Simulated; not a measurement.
Input

```yaml
crystal:
  lattice:
    - [0.0, 1.8868921606, 1.8868921606]
    - [1.8868921606, 0.0, 1.8868921606]
    - [1.8868921606, 1.8868921606, 0.0]
  atoms:
    - { symbol: Ru, position: [0.0, 0.0, 0.0] }
hamiltonian:
  xc: revpbe
  pseudopotentials:
    kind: paw
    paw:
      Ru: "pseudopotentials/Ru.paw"
basis:
  ecutwfc: 420
  fft_grid_basis: typed
kpoints:
  mp_grid: { grid: [16, 16, 16], shift: [0, 0, 0] }
magnetization:
  spin_polarized: false
scf:
  occupations: { method: fermi_dirac, width: 0.1 }
  lower_state_search: "off"
output:
  stress: true
  write_density: true
  write_potential: true
  elf: true
  volumetric_format: npy
```

Output

```
Engine: dft, aarch64-unknown-linux-gnu
Pseudopotentials: kind: paw
Pseudopotential: Ru, paw, valence charge 16, recommended cutoff 420 eV (normal) 
Functional definition: revPBE
  parameter kappa = 1.245
  parameter beta = 0.06672455060314922
  exchange = pbe_x(kappa = kappa, mu = beta*pi^2/3)
  correlation = pbe_c(beta = beta)
Crystal: 1 atoms, lattice volume = 13.436 Å³
Basis set: ecut = 420 eV, 259 PW (Γ)
Bands: 12, of which v1, the nominal top of the filled ones, is band 8 counted from 1 (7 counted from 0)
Symmetry: 48 space group operations
Space group: Fm-3m (ITA 225), of the structure as read, at distance tolerance 2.4e-5 Å
k-points: 145 of 4096
Non-local potential: Ru, projectors of the file, l = 0: 3, l = 1: 2, l = 2: 2, l = 3: 1
PAW form: soft (Blöchl's): semilocal exchange-correlation on the pseudo side does not see the compensation charge
PAW frozen core: Ru, regenerated for the run's functional, and the local potential with it (the file was generated under x = pbe(κ = 0.804, μ = 0.2195149727645171), c = pbe(β = 0.06672455060314922))
PAW one-centre angular grid: Ru, 590 points (default); XC on 64 Gauss nodes
Initial density: superposition of atomic densities (neutral atoms: chi_scale 0, normalization atom), corrected by the library's trained network
Initial wavefunctions: pseudopotential atomic-orbital guess
Functional: x = revpbe(κ = 1.245, μ = 0.2195149727645171), c = pbe(β = 0.06672455060314922)
SCF iter   1: F=—  HF=-5883.761414 eV  |F-HF|=—  |Δ(HF+E_count)|=         —  Δρ=6.21e-3  dr2=1.73e-3  ethr=1.77e-3  ⟨swp⟩=5.0  Hψ=9759  notcnv=0
SCF iter   2: F=—  HF=-5883.761032 eV  |F-HF|=—  |Δ(HF+E_count)|=   3.82e-4  Δρ=2.98e-3  dr2=2.77e-4  ethr=1.08e-5  ⟨swp⟩=2.3  Hψ=3854  notcnv=0
SCF iter   3: F=—  HF=-5883.761108 eV  |F-HF|=—  |Δ(HF+E_count)|=   7.61e-5  Δρ=1.30e-3  dr2=4.92e-5  ethr=1.73e-6  ⟨swp⟩=2.7  Hψ=2680  notcnv=0
SCF iter   4: F=—  HF=-5883.761145 eV  |F-HF|=—  |Δ(HF+E_count)|=   3.67e-5  Δρ=1.11e-4  dr2=9.63e-7  ethr=3.08e-7  ⟨swp⟩=2.5  Hψ=2203  notcnv=0
iter 5 did not close the SCF: its close was put off for the readings that it lacked (scf_convergence_deferred on its scf_iter line)
SCF iter   5: F=-5883.761145 eV  HF=-5883.761145 eV  |F-HF|=1.66e-8  |Δ(HF+E_count)|=   2.00e-7  Δρ=1.71e-5  dr2=3.10e-8  ethr=6.02e-9  ⟨swp⟩=2.1  Hψ=2870  notcnv=0
SCF iter   6: F=-5883.761145 eV  HF=-5883.761145 eV  |F-HF|=3.41e-9  |Δ(HF+E_count)|=   3.45e-9  Δρ=6.86e-6  dr2=5.39e-9  ethr=1.94e-10  ⟨swp⟩=5.0  Hψ=8968  notcnv=0
SCF 1 converged in 6 iterations: F = -5883.761145 eV  dr2 = 5.39e-9
SCF converged after 6 iterations
Free energy (F): -5883.761145 eV
Harris-Foulkes:  -5883.761145 eV  (|F-HF|=3.41e-9)
Internal energy: -5883.725537 eV  (E = F + TS)
E sigma→0 (E₀):  -5883.743341 eV
Entropy (-TS):   -0.035608 eV (-35.608 meV/atom)
Fermi energy:    23.823650 eV
--- Per-component energies (eV) ---
  E_band       = -47.426175
  E_kinetic    = 515.142952
  E_local      = -1246.134008  (includes V_loc(G=0)·N_el)
  E_nonlocal   = 342.579226
  E_hartree    = 400.965478
  E_xc         = -191.015396
  E_vxc        = -239.673240  (∫ρ·V_xc dr)
  E_paw        = -3465.898265  (= ΣΔE_a)
  E_vpaw       = -221.274777  (= ΣTr[D̂ρ^β])
  E_aug_tail   = -0.000198  (compensation charges beyond the density's cutoff)
  E_ewald      = -2239.293240
  E_core_change = -0.072087  (= ΣΔE_core)
  E_smearing   = -0.035608  (= −TS)
  E_closure    = 0.000000  (closes the sum)
  Σ components = -5883.761145   (vs F -5883.761145, Δ=0.00e0)
--- Stress (GPa, compression-positive) ---
       13.088211       0.000000       0.000000
        0.000000      13.088211      -0.000000
        0.000000      -0.000000      13.088211
  P = ⅓ Tr σ = 13.0882 GPa (130.882 kbar)
--- Band table (eV; the first three rows and the last of 145) ---
  k-point 0: bands = ["-49.2555", "-18.6121", "-18.6121", "-18.6121", "15.8532", "21.1737", "21.1737", "21.1737", "23.6634", "23.6634", "38.6353", "44.3094"]
  k-point 1: bands = ["-49.2484", "-18.6562", "-18.6178", "-18.6178", "16.0214", "21.0849", "21.2451", "21.2451", "23.6173", "23.6173", "38.9163", "43.5525"]
  k-point 2: bands = ["-49.2281", "-18.7809", "-18.6341", "-18.6341", "16.4938", "20.8754", "21.4230", "21.4230", "23.5275", "23.5275", "39.6634", "42.0526"]
  k-point 144: bands = ["-49.0036", "-19.3376", "-19.3376", "-19.0275", "18.7969", "20.2983", "20.2983", "23.2941", "26.0976", "34.4267", "34.4267", "36.0052"]
```

Cost: the revPBE equation of state behind this took 1.3 s (wall time) on 2 threads of Arm Neoverse V1. The host was shared with other jobs. The program was a development build.
